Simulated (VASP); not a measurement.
Runs of VASP 6.6.1 on InBi. Symmetry: F-43m, No. 216, cubic system. Conventional cell: a = 6.722 Å, b = 6.722 Å, c = 6.722 Å, α = 90.00°, β = 90.00°, γ = 90.00°. Around In (site symmetry -43m) lie 4 Bi at 2.91 Å. Bi (site symmetry -43m) is surrounded by 4 In at 2.91 Å. The cell was built by a generator and needn't be a form met in nature.

| task | level | potentials or basis | spin | cell | k mesh | cutoff (eV) | pressure (GPa) |
| --- | --- | --- | --- | --- | --- | --- | --- |
| band structure | r2SCAN | VASP PAW PBE potentials, release 64 (In_d, Bi_d) | off | F-43m, 37.96 Å³/atom | 10 × 10 × 10 | 520 | (a) |
| band structure | LDA | VASP PAW LDA potentials, release 64 (In_d, Bi_d) | off | F-43m, 37.96 Å³/atom | 10 × 10 × 10 | 520 | -1.2 |
| relaxation of cell and atoms | PBEsol | VASP PAW PBE potentials, release 64 (In_d, Bi_d) | off | relaxed | 10 × 10 × 10 | 600 | 0.0 |
| band structure | PBEsol | VASP PAW PBE potentials, release 64 (In_d, Bi_d) | SOC, no magnetisation | F-43m, 37.96 Å³/atom | 6 × 6 × 6 | 520 | 0.6 |
| band structure | PBEsol | VASP PAW PBE potentials, release 64 (In_d, Bi_d) | off | F-43m, 37.96 Å³/atom | 10 × 10 × 10 | 520 | -0.1 |

Alike in all rows: smearing gaussian 0.03 eV.

Problem. Estimate the missing entries.

Solution. (a) 0.5.

Caveats: the PAW data sets were made with another functional, which shifts forces and pressure a little (some runs).

Wall-clock times with 2 atoms in the input: PBEsol cell relaxation, 72 s; PBEsol band structure, 92 s; LDA band structure, 93 s; r2SCAN band structure, 6.7 min; PBEsol band structure with spin-orbit coupling, 7 min. They ran on one MPI rank of Intel Xeon 6975P-C (Granite Rapids). Launch command of the longest: `mpirun -np 1 vasp_ncl > vasp.out`. Each time covers all that its run computed. The hosts were shared with other jobs, which can slow a run.
